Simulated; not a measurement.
**Two states of NbNi$_{3}$S$_{4}$**

```xyz
8
Lattice="5.4662 -0.0412 -0.1084 -0.0412 5.5923 0.0273 -0.1084 0.0273 5.5303" Properties=species:S:1:pos:R:3 pbc="T T T"
Ni    3.1015    0.0002    0.0686
Ni    0.0539    2.8854    0.1452
Ni    5.2533   -0.0142    2.5260
Nb    5.2467    5.5271    0.0234
S     1.4413    1.4612    1.2550
S     1.2251    4.1932    4.0988
S     4.2239    4.3546    1.3444
S     4.1917    1.5811    4.0268
```

Level: r2SCAN; 500 eV; 4×3×3 (shifted by 0.5, 0, 0.5 steps) mesh; gaussian occupations (width 0.1901 eV); the program, fixed geometry.

State A: Ni1 up, Ni2 up, Ni3 up (collinear spin). State B: no moments (no spin polarisation).

Question: Which state is lower, and how do they differ?

Answer: State A is lower by 39.3 meV an atom at zero smearing; in free energy at this smearing B lies +32.9 meV an atom from A.

| state | free energy (meV/atom) | largest moment in a small sphere (μB) | net moment (μB/cell) | gap on mesh (eV) | pressure (GPa) | largest force (eV/Å) |
| --- | --- | --- | --- | --- | --- | --- |
| A | 0.0 | 1.06 | 2.99 | 0.09 (under the smearing) | 1.7 | 12.11 |
| B | 32.9 | 0.00 | 0.00 | metal | 0.1 | 11.80 |

Origin: a cell with some sites substituted, so it need not be a known compound. Caveats: semilocal functionals often miss the gap of such magnets; the k mesh is coarse if the cell is a metal; atoms or cell far from equilibrium; wide smearing; odd electron count without spin polarisation, so a magnetic state may lie lower.

Cost: of two timed runs behind this (inputs of 8 atoms), the shorter took 3 min of wall time and the longer 5.5 min, on one thread (processor not recorded). The program was a development build.
